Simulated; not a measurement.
# AlCrO3: further runs on a relaxed guess, part 2 of 3

The task, for AlCrO3: get the carriers' masses and repeat the electronic structure at other levels of theory.

DFT PBE, scalar-relativistic, plane waves, PAW. Earlier steps stand in the parts before.

### 4 The same geometry with r2SCAN

Input file input.yaml:

```yaml
crystal:
  lattice:
    - [2.4354627988, 1.4061151025, 4.5211943934]
    - [-2.4354627988, 1.4061151025, 4.5211943934]
    - [0.0, -2.812230205, 4.5211943934]
  atoms:
    - { symbol: Al, position: [0.3508019288, 0.3508019288, 0.3508019288] }
    - { symbol: Al, position: [0.6491980673, 0.6491980673, 0.6491980673] }
    - { symbol: Cr, position: [0.1533944118, 0.1533944118, 0.1533944118], spin: -3.0 }
    - { symbol: Cr, position: [0.84660559, 0.84660559, 0.84660559], spin: 3.0 }
    - { symbol: O, position: [0.2619697493, 0.5555939968, 0.9424137365] }
    - { symbol: O, position: [0.5555939968, 0.9424137365, 0.2619697493] }
    - { symbol: O, position: [0.9424137365, 0.2619697493, 0.5555939968] }
    - { symbol: O, position: [0.7380302667, 0.4444060069, 0.0575862459] }
    - { symbol: O, position: [0.4444060069, 0.0575862459, 0.7380302667] }
    - { symbol: O, position: [0.0575862459, 0.7380302667, 0.4444060069] }
basis:
  ecutwfc: 500
kpoints:
  mp_grid: { grid: [6, 6, 6] }
  band_path:
    path:
      - [[0.0, 0.0, 0.0], [-0.5, -0.5, -0.5], [-0.5, -0.2311495, -0.7688505]]
      - [[-0.2311495, 0.2311495, -0.5], [0.0, 0.0, -0.5], [0.0, 0.0, 0.0], [0.0, 0.36557475, -0.36557475]]
      - [[-0.36557475, 0.0, -0.63442525], [-0.5, 0.0, -0.5], [0.0, 0.0, 0.0]]
    npoints: 14
hamiltonian:
  xc: r2scan
scf:
  occupations: { method: gaussian, width: 0.02 }
  n_extra_bands: 25
output:
  forces: true
  stress: true
  eigenvalues: true
  populations: true
  dos: { projected: true, de: 0.02, nscf_kmesh: { grid: [9, 9, 9] } }
  bader: true
magnetization:
  spin_polarized: true
```

Run with:

```sh
$ dft run input.yaml --threads 4 --pin off --max-ram 8192MiB --backend cpu --events-out ev --progress --plain --runs-dir out
```

Standard output:

```text
Warning: RAYON_NUM_THREADS=4 ignored (pool sized by the plan → 4); use --threads N
scf.n_extra_bands = 25 over 35 filled bands (N_el = 70.0): the run solves 60 bands
Engine: dft, x86_64-unknown-linux-gnu
Pseudopotentials: kind: paw
Pseudopotential: Al, paw, valence charge 3, recommended cutoff 500 eV (meta_gga), Al.paw
Pseudopotential: Cr, paw, valence charge 14, recommended cutoff 500 eV (meta_gga), Cr.paw
Pseudopotential: O, paw, valence charge 6, recommended cutoff 500 eV (meta_gga), O.paw
Functional definition: r2SCAN
  parameter k0 = 0.174
  parameter k1 = 0.065
  parameter a1 = 4.9479
  exchange = r2scan_x(k0 = k0, k1 = k1, a1 = a1)
  correlation = r2scan_c
Crystal: 10 atoms, lattice volume = 92.898 Å³
Basis set: ecut = 500 eV, 2363 PW (Γ), exchange–correlation on 160×160×160 points (64 copies of the dense FFT grid, shifted against one another)
Bands: 60, of which v1, the nominal top of the filled ones, is band 35 counted from 1 (34 counted from 0)
Symmetry: 3 space group operations
Space group: R3 (ITA 146), of the structure as read, at distance tolerance 4.5e-5 Å
Magnetic group: BNS 148.19 (UNI 1249), of the structure as read, at distance tolerance 4.5e-5 Å
k-points: 40 of 216 (time reversal used)
Non-local potential: Al, projectors of the file, l = 0: 2, l = 1: 2, l = 2: 1
Non-local potential: Cr, projectors of the file, l = 0: 3, l = 1: 2, l = 2: 3, l = 3: 1
Non-local potential: O, projectors of the file, l = 0: 2, l = 1: 2, l = 2: 1
PAW form: soft (Blöchl's): semilocal exchange-correlation on the pseudo side does not see the compensation charge
PAW frozen core: Al, regenerated for the run's functional (the file was generated under x = pbe(κ = 0.804, μ = 0.2195149727645171), c = pbe(β = 0.06672455060314922))
PAW frozen core: Cr, regenerated for the run's functional (the file was generated under x = pbe(κ = 0.804, μ = 0.2195149727645171), c = pbe(β = 0.06672455060314922))
PAW frozen core: O, regenerated for the run's functional (the file was generated under x = pbe(κ = 0.804, μ = 0.2195149727645171), c = pbe(β = 0.06672455060314922))
PAW one-centre angular grid: Al, 302 points (default); XC on 160 Gauss nodes
PAW one-centre angular grid: Cr, 590 points (default); XC on 160 Gauss nodes
PAW one-centre angular grid: O, 302 points (default); XC on 160 Gauss nodes
Initial density: superposition of atomic densities (chi_scale 0.1, normalization cell, long waves kept (reshape's long-wave potential 0.10 eV rms))
Starting moments: Σ|m| = 6 μB on 2 of 10 sites
Starting magnetic order: antiferromagnet; an inversion exchanges its spin sublattices: spin-degenerate at every k-point
Initial wavefunctions: pseudopotential atomic-orbital guess
Functional: x = r2scan, c = r2scan; τ floored in thin density (d = 2e-4 eV/Å³)
SCF iter   1: F=—  HF=-11269.862912 eV  |F-HF|=—  |Δ(HF+E_count)|=         —  Δρ=5.14e-2 (↑5.14e-2 ↓5.14e-2)  dr2=5.87e0  dr2_τ=2.42e-1  dr2_m=9.44e-1  M=0.000 μB ∫|m|=6.202 μB  β_m=0.30  ethr=3.10e-3  ⟨swp⟩=5.9  Hψ=20182  notcnv=0  defer=155
Mixer restart at iter 1: flushing history
preconditioner: auto → Resta (q_TF=auto, 2.603 Å⁻¹)  ε∞=3.4  [insulator: Δε(μ)=2.018 eV  Ē_g=18.193 eV  σ=0.020 eV  W_gap=1.00  n_scr=26 (ndim 8)  ℏωp=28.3 eV  f_vac=0.000  D(μ)=0.00/eV (n_scr^D=0)  ε∞_Penn≈3.4]
spin=Collinear: Resta preconditioning applied to the charge; magnetization (m = ρ↑ − ρ↓) channel mixes plain (no charge-response kernel on spin).
SCF iter   2: F=—  HF=-11270.016622 eV  |F-HF|=—  |Δ(HF+E_count)|=   1.54e-1  Δρ=3.52e-2 (↑3.52e-2 ↓3.52e-2)  dr2=2.44e0  dr2_τ=4.24e-2  dr2_m=4.64e-1  M=0.000 μB ∫|m|=6.166 μB  β_m=0.30  ethr=3.10e-3  ⟨swp⟩=3.0  Hψ=8896  notcnv=0  defer=1424  κ⁻¹=1.0e0(r=1)
SCF iter   3: F=—  HF=-11270.450306 eV  |F-HF|=—  |Δ(HF+E_count)|=   4.34e-1  Δρ=1.63e-2 (↑1.63e-2 ↓1.63e-2)  dr2=3.55e-1  dr2_τ=1.15e-2  dr2_m=7.14e-2  M=0.000 μB ∫|m|=6.134 μB  β_m=0.30  ethr=3.10e-3  ⟨swp⟩=2.3  Hψ=7044  notcnv=0  defer=1424  κ⁻¹=8.5e-2(r=2)
SCF iter   4: F=—  HF=-11270.612786 eV  |F-HF|=—  |Δ(HF+E_count)|=   1.62e-1  Δρ=8.72e-3 (↑8.72e-3 ↓8.72e-3)  dr2=1.03e-1  dr2_τ=3.43e-3  dr2_m=9.38e-3  M=0.000 μB ∫|m|=6.117 μB  β_m=0.30  ethr=5.08e-4  ⟨swp⟩=3.0  Hψ=8302  notcnv=0  defer=1424  κ⁻¹=1.0e-2(r=3)
SCF iter   5: F=—  HF=-11270.662327 eV  |F-HF|=—  |Δ(HF+E_count)|=         —  Δρ=1.50e-3 (↑1.50e-3 ↓1.50e-3)  dr2=7.25e-3  dr2_τ=9.69e-5  dr2_m=4.24e-4  M=0.000 μB ∫|m|=6.092 μB  β_m=0.30  ethr=1.47e-4  ⟨swp⟩=2.0  Hψ=8608  notcnv=0  defer=1426
Mixer restart at iter 5: flushing history
SCF iter   6: F=—  HF=-11270.660638 eV  |F-HF|=—  |Δ(HF+E_count)|=   1.69e-3  Δρ=1.06e-3 (↑1.06e-3 ↓1.06e-3)  dr2=3.19e-3  dr2_τ=5.96e-5  dr2_m=2.52e-4  M=0.000 μB ∫|m|=6.088 μB  β_m=0.30  ethr=1.04e-5  ⟨swp⟩=2.0  Hψ=5486  notcnv=0  defer=1426  κ⁻¹=1.0e0(r=1)
SCF iter   7: F=—  HF=-11270.659695 eV  |F-HF|=—  |Δ(HF+E_count)|=   9.43e-4  Δρ=4.99e-4 (↑4.99e-4 ↓4.99e-4)  dr2=3.73e-4  dr2_τ=1.42e-5  dr2_m=4.70e-5  M=0.000 μB ∫|m|=6.079 μB  β_m=0.30  ethr=4.55e-6  ⟨swp⟩=3.0  Hψ=8174  notcnv=0  defer=1426  κ⁻¹=1.5e-2(r=2)
SCF iter   8: F=—  HF=-11270.659841 eV  |F-HF|=—  |Δ(HF+E_count)|=   1.46e-4  Δρ=1.48e-4 (↑1.48e-4 ↓1.48e-4)  dr2=3.55e-5  dr2_τ=1.19e-6  dr2_m=6.28e-6  M=0.000 μB ∫|m|=6.075 μB  β_m=0.30  ethr=5.33e-7  ⟨swp⟩=2.9  Hψ=8004  notcnv=0  defer=1426  κ⁻¹=2.1e-3(r=3)
SCF iter   9: F=—  HF=-11270.659875 eV  |F-HF|=—  |Δ(HF+E_count)|=   3.34e-5  Δρ=9.50e-5 (↑9.50e-5 ↓9.49e-5)  dr2=2.04e-5  dr2_τ=4.47e-7  dr2_m=2.47e-6  M=0.000 μB ∫|m|=6.074 μB  β_m=0.30  ethr=5.07e-8  ⟨swp⟩=1.0  Hψ=4800  notcnv=0  defer=1426  κ⁻¹=5.6e-4(r=4)
SCF iter  10: F=—  HF=-11270.659885 eV  |F-HF|=—  |Δ(HF+E_count)|=   1.01e-5  Δρ=2.53e-5 (↑2.53e-5 ↓2.53e-5)  dr2=1.37e-6  dr2_τ=2.66e-8  dr2_m=1.35e-7  M=0.000 μB ∫|m|=6.073 μB  β_m=0.30  ethr=2.92e-8  ⟨swp⟩=2.0  Hψ=6480  notcnv=0  defer=1426  κ⁻¹=3.2e-5(r=5)
SCF iter  11: F=—  HF=-11270.659888 eV  |F-HF|=—  |Δ(HF+E_count)|=   2.83e-6  Δρ=1.64e-5 (↑1.64e-5 ↓1.64e-5)  dr2=3.69e-7  dr2_τ=1.24e-8  dr2_m=7.65e-8  M=0.000 μB ∫|m|=6.073 μB  β_m=0.30  ethr=1.96e-9  ⟨swp⟩=2.9  Hψ=7567  notcnv=0  defer=1426  κ⁻¹=1.2e-5(r=6)
SCF iter  12: F=—  HF=-11270.659889 eV  |F-HF|=—  |Δ(HF+E_count)|=   1.13e-6  Δρ=4.82e-6 (↑4.82e-6 ↓4.82e-6)  dr2=4.89e-8  dr2_τ=1.47e-9  dr2_m=4.41e-9  M=0.000 μB ∫|m|=6.073 μB  β_m=0.30  ethr=5.27e-10  ⟨swp⟩=2.0  Hψ=7547  notcnv=0  defer=1426  κ⁻¹=3.6e-6(r=7)
SCF iter  13: F=-11270.659889 eV  HF=-11270.659889 eV  |F-HF|=2.46e-10  |Δ(HF+E_count)|=   1.86e-8  Δρ=1.76e-6 (↑1.76e-6 ↓1.76e-6)  dr2=8.01e-9  dr2_τ=1.98e-10  dr2_m=3.13e-10  M=0.000 μB ∫|m|=6.072 μB  ethr=6.98e-11  ⟨swp⟩=8.1  Hψ=26030  notcnv=0
SCF 1 converged in 13 iterations: F = -11270.659889 eV  dr2 = 8.01e-9
this state was not tested for a lower state beside it, because the mixer in use, unlike msr1, does not test its closes by its own steps (another_mixer; see scf.mixing.algorithm and scf.lower_state_search)
NSCF: frozen V_eff on 101 k-points
NSCF: frozen V_eff on 125 k-points
SCF converged after 13 iterations
Magnetization: 0.0000 μB (35.0000 up, 35.0000 down)
Absolute magnetization: 6.0871 μB (∫|ρ↑−ρ↓|, with the PAW one-centre terms)
Spin contamination: 2.9234 ħ² per cell (⟨S²⟩ above its minimum at these occupations)
Per-site moments (μB) at R_I (Å): [(0.00020645783378972734, 0.7698406417149799), (-0.00020645714602668733, 0.7698405996768423), (-2.39362931171571, 0.8207978841560369), (2.393629325308222, 0.82079789024727), (0.010271063482207415, 0.7698405996768423), (0.01027106348220733, 0.7698405996768423), (0.010271063482207543, 0.7698405996768424), (-0.010271063474922053, 0.7698406417149799), (-0.01027106347492203, 0.7698406417149799), (-0.010271063474921857, 0.7698406417149799)]
Free energy (F): -11270.659889 eV
Harris-Foulkes:  -11270.659889 eV  (|F-HF|=2.46e-10)
Internal energy: -11270.659889 eV  (E = F + TS)
E sigma→0 (E₀):  -11270.659889 eV
Fermi energy:    11.422122 eV
--- Per-component energies (eV) ---
  E_band       = -510.251179
  E_kinetic    = 1802.383048
  E_local      = -5624.099335  (includes V_loc(G=0)·N_el)
  E_nonlocal   = 463.251153
  E_hartree    = 2302.692496
  E_xc         = -793.286049
  E_vxc        = -1101.293383  (∫ρ·V_xc dr)
  E_paw        = -4315.210033  (= ΣΔE_a)
  E_vpaw       = -724.150486  (= ΣTr[D̂ρ^β])
  E_aug_tail   = 0.006273  (compensation charges beyond the density's cutoff)
  E_vtau       = 68.264327  (kinetic-family band-sum trace: ∫τ·v_τ [+ j·A + Jᵃ·Aᵃ] dr)
  E_ewald      = -5105.540925
  E_core_change = -0.856516  (= ΣΔE_core)
  E_smearing   = -0.000000  (= −TS)
  E_closure    = -0.000000  (closes the sum)
  Σ components = -11270.659889   (vs F -11270.659889, Δ=0.00e0)
--- Forces (eV/Å), atoms counted from 1 ---
  atom   1  Al     0.00000000    -0.00000000     0.03178467
  atom   2  Al     0.00000000     0.00000000    -0.03178307
  atom   3  Cr     0.00000000    -0.00000000    -0.09140679
  atom   4  Cr     0.00000000     0.00000000     0.09140599
  atom   5  O      0.08414663    -0.03433661     0.01559631
  atom   6  O     -0.07180969    -0.05570481     0.01559631
  atom   7  O     -0.01233694     0.09004142     0.01559631
  atom   8  O     -0.08414676     0.03433495    -0.01559655
  atom   9  O      0.07180832     0.05570576    -0.01559655
  atom  10  O      0.01233844    -0.09004071    -0.01559655
  max |Σ_I F_I| component: 6.67e-8 eV/Å
--- Stress (GPa, compression-positive) ---
       -4.910297       0.000020      -0.000000
       -0.000020      -4.910297       0.000000
       -0.000000       0.000000      -6.160358
  P = ⅓ Tr σ = -5.3270 GPa (-53.270 kbar)
--- Band table (eV; the first three rows and the last of 80) ---
  k-point 0 ↑: bands = ["-65.3624", "-61.7894", "-35.5794", "-35.5794", "-35.5429", "-31.9569", "-31.9416", "-31.9416", "-11.0161", "-9.1436", "-8.9647", "-8.9647", "-8.8718", "-8.8718", "2.4639", "3.1546", "3.7202", "3.7202", "4.1289", "4.1289", "4.4320", "5.9646", "5.9795", "5.9795", "6.2450", "6.2450", "6.4298", "7.5723", "7.5723", "8.1202", "8.2620", "8.2620", "9.4861", "9.5245", "9.5245", "13.4333", "13.4333", "13.7923", "13.7923", "13.8031", "14.7852", "14.7852", "15.7745", "19.2212", "21.1982", "21.6003", "22.3594", "22.3594", "22.6610", "22.8240", "22.8240", "24.3077", "24.3077", "25.1814", "25.1814", "25.2728", "26.1223", "26.8441", "27.4723", "28.1671"]
  k-point 1 ↑: bands = ["-65.3624", "-61.7894", "-35.5795", "-35.5793", "-35.5429", "-31.9569", "-31.9420", "-31.9415", "-10.8911", "-9.1964", "-9.0985", "-9.0392", "-8.8491", "-8.8113", "2.5931", "3.0161", "3.5297", "3.8330", "4.0613", "4.2030", "4.9717", "5.7482", "5.9566", "6.0060", "6.1580", "6.5753", "6.7873", "7.3771", "7.4712", "7.8198", "8.0270", "8.1481", "9.4379", "9.4968", "9.5827", "13.3349", "13.4340", "13.7611", "13.7810", "13.8469", "14.7165", "14.8045", "16.3471", "19.7041", "20.7973", "21.1764", "21.7274", "22.0918", "22.7590", "23.1225", "23.4902", "23.8937", "24.3251", "25.0143", "25.4070", "25.5435", "26.0823", "26.4896", "27.1070", "28.0605"]
  k-point 2 ↑: bands = ["-65.3623", "-61.7894", "-35.5797", "-35.5791", "-35.5428", "-31.9570", "-31.9427", "-31.9413", "-10.5444", "-9.5408", "-9.2163", "-9.0735", "-8.8398", "-8.7784", "2.7238", "3.1066", "3.2701", "3.8878", "4.2508", "4.6120", "5.2974", "5.5969", "5.8817", "6.0276", "6.2883", "6.5308", "7.0415", "7.1764", "7.2634", "7.5512", "7.8734", "7.9195", "9.2837", "9.4478", "9.6691", "13.2193", "13.4372", "13.7366", "13.7470", "13.8668", "14.6338", "14.8043", "17.6348", "19.9187", "20.2773", "20.9355", "21.0145", "21.9662", "22.7785", "23.1772", "23.3226", "24.0399", "24.3730", "24.6328", "25.2723", "25.8048", "25.9139", "26.6442", "27.3285", "27.7664"]
  k-point 39 ↓: bands = ["-65.3624", "-61.7894", "-35.5794", "-35.5794", "-35.5430", "-31.9573", "-31.9417", "-31.9417", "-10.3948", "-9.9430", "-9.0994", "-9.0994", "-8.7328", "-8.7328", "3.0280", "3.7495", "3.7495", "4.1250", "4.4654", "4.5405", "4.5405", "5.1383", "5.7468", "5.7468", "6.0035", "6.0035", "6.2888", "7.0103", "7.6976", "7.6976", "7.9664", "7.9664", "9.5969", "9.5969", "9.6180", "13.2201", "13.2201", "13.8724", "13.9344", "13.9344", "14.6188", "14.6188", "18.1439", "18.2532", "20.7504", "22.3397", "22.6870", "22.6870", "22.7741", "23.0012", "23.0012", "24.4794", "24.9151", "24.9151", "25.4712", "25.4712", "25.4829", "26.3506", "27.0150", "28.0140"]
--- Löwdin populations: 10 sites ---
  site symbol       q [e]    m [muB]
     0     Al      1.7396    -0.0048
     1     Al      1.7396     0.0048
     2     Cr     12.6405    -2.7874
     3     Cr     12.6405     2.7874
     4      O      6.8018     0.0110
     5      O      6.8018     0.0110
     6      O      6.8018     0.0110
     7      O      6.8018    -0.0110
     8      O      6.8018    -0.0110
     9      O      6.8018    -0.0110
  spilling = 0.006126 (of n_electrons = 70.000000)
--- Bader charges: 10 sites ---
  site symbol  charge [e]  shift [e]    m [muB]
     0     Al      2.5854     0.0018     0.0006
     1     Al      2.5854     0.0018    -0.0006
     2     Cr      1.8489     0.0012    -2.7449
     3     Cr      1.8489     0.0012     2.7449
     4      O     -1.4781     0.0002     0.0171
     5      O     -1.4781     0.0002     0.0171
     6      O     -1.4781     0.0002     0.0171
     7      O     -1.4781     0.0002    -0.0171
     8      O     -1.4781     0.0002    -0.0171
     9      O     -1.4781     0.0002    -0.0171
  estimated error of the sums over rays = 2.1e-4 e
```

It took 2.1 min on 4 threads of Intel Xeon at 2.70GHz, shared host; peak memory 1.3 GiB.

Per atom:

| atom | moment in the atom's sphere (μB) | Löwdin electrons | Bader charge (e) | Bader volume (Å³) |
| --- | --- | --- | --- | --- |
| Al1 | 0.00 | 1.74 | +2.59 | 3.3 |
| Al2 | 0.00 | 1.74 | +2.59 | 3.3 |
| Cr3 | -2.39 | 12.64 | +1.85 | 7.7 |
| Cr4 | 2.39 | 12.64 | +1.85 | 7.7 |
| O5 | 0.01 | 6.80 | -1.48 | 11.8 |
| O6 | 0.01 | 6.80 | -1.48 | 11.8 |
| O7 | 0.01 | 6.80 | -1.48 | 11.8 |
| O8 | -0.01 | 6.80 | -1.48 | 11.8 |
| O9 | -0.01 | 6.80 | -1.48 | 11.8 |
| O10 | -0.01 | 6.80 | -1.48 | 11.8 |

The Löwdin counts miss 0.43 of the 70 electrons, which the atomic orbitals do not span, so they are no charges.

From bands.tsv, the levels nearest the gap at the path's corners, in eV from the valence-band top:

| point | band 34 up | band 34 dn | band 35 up | band 35 dn | band 36 up | band 36 dn | band 37 up | band 37 dn |
| --- | --- | --- | --- | --- | --- | --- | --- | --- |
| Γ | -0.23 | -0.23 | -0.23 | -0.23 | 3.68 | 3.68 | 3.68 | 3.68 |
| T | -0.16 | -0.16 | -0.14 | -0.14 | 3.46 | 3.46 | 3.46 | 3.46 |
| H2 | -0.28 | -0.28 | -0.10 | -0.10 | 3.38 | 3.38 | 3.51 | 3.51 |
| H0 | -0.28 | -0.28 | -0.10 | -0.10 | 3.38 | 3.38 | 3.51 | 3.51 |
| L | -0.34 | -0.34 | -0.05 | -0.05 | 3.43 | 3.43 | 3.69 | 3.69 |
| Γ | -0.23 | -0.23 | -0.23 | -0.23 | 3.68 | 3.68 | 3.68 | 3.68 |
| S0 | -0.36 | -0.36 | -0.12 | -0.12 | 3.39 | 3.39 | 3.56 | 3.56 |
| S2 | -0.36 | -0.36 | -0.12 | -0.12 | 3.39 | 3.39 | 3.56 | 3.56 |
| F | -0.34 | -0.34 | -0.01 | -0.01 | 3.39 | 3.39 | 3.54 | 3.54 |
| Γ | -0.23 | -0.23 | -0.23 | -0.23 | 3.68 | 3.68 | 3.68 | 3.68 |

Highest filled and lowest empty level along the path:

```
distance (1/Å)  highest filled (eV)  lowest empty (eV)
          0.00                -0.23               3.68
          0.20                -0.12               3.56
          0.40                -0.07               3.47
          0.60                -0.11               3.45
          0.79                -0.11               3.45
          0.99                -0.02               3.38
          1.19                -0.01               3.34
          1.39                -0.10               3.38
          1.52                -0.15               3.40
          1.69                -0.15               3.42
          1.86                -0.07               3.42
          2.04                -0.05               3.43
          2.26                -0.09               3.47
          2.49                -0.17               3.57
          2.71                -0.22               3.67
          2.97                -0.22               3.62
          3.24                -0.22               3.49
          3.51                -0.20               3.41
          3.71                -0.12               3.39
          3.81                -0.07               3.39
          3.91                -0.03               3.39
          4.01                -0.01               3.39
          4.18                -0.02               3.39
          4.43                -0.08               3.42
          4.68                -0.15               3.56
          4.93                -0.23               3.68
```

Counts of states by energy window (eV from the valence-band top), total and by projection:

| from | to | total | Cr 3d | O 2p |
| --- | --- | --- | --- | --- |
| -7 | -6 | 5.17 | 0.51 | 3.79 |
| -6 | -5 | 5.71 | 0.62 | 4.38 |
| -5 | -4 | 5.26 | 0.78 | 4.08 |
| -4 | -3 | 8.30 | 1.18 | 6.73 |
| -3 | -2 | 7.72 | 0.56 | 6.86 |
| -2 | -1 | 3.14 | 0.21 | 2.85 |
| -1 | 0 | 5.89 | 4.27 | 1.38 |
| 0 | 1 | 0.11 | 0.08 | 0.03 |
| 1 | 2 | 0.00 | 0.00 | 0.00 |
| 2 | 3 | 0.00 | 0.00 | 0.00 |
| 3 | 4 | 5.85 | 4.55 | 0.89 |
| 4 | 5 | 7.45 | 5.97 | 1.04 |
| 5 | 6 | 0.70 | 0.51 | 0.14 |
| 6 | 7 | 0.13 | 0.00 | 0.01 |
| 7 | 8 | 0.37 | 0.00 | 0.05 |
| 8 | 9 | 0.90 | 0.01 | 0.14 |

A further 29 or so states lie below the table's range.

(Continued in part 3 of 3.)
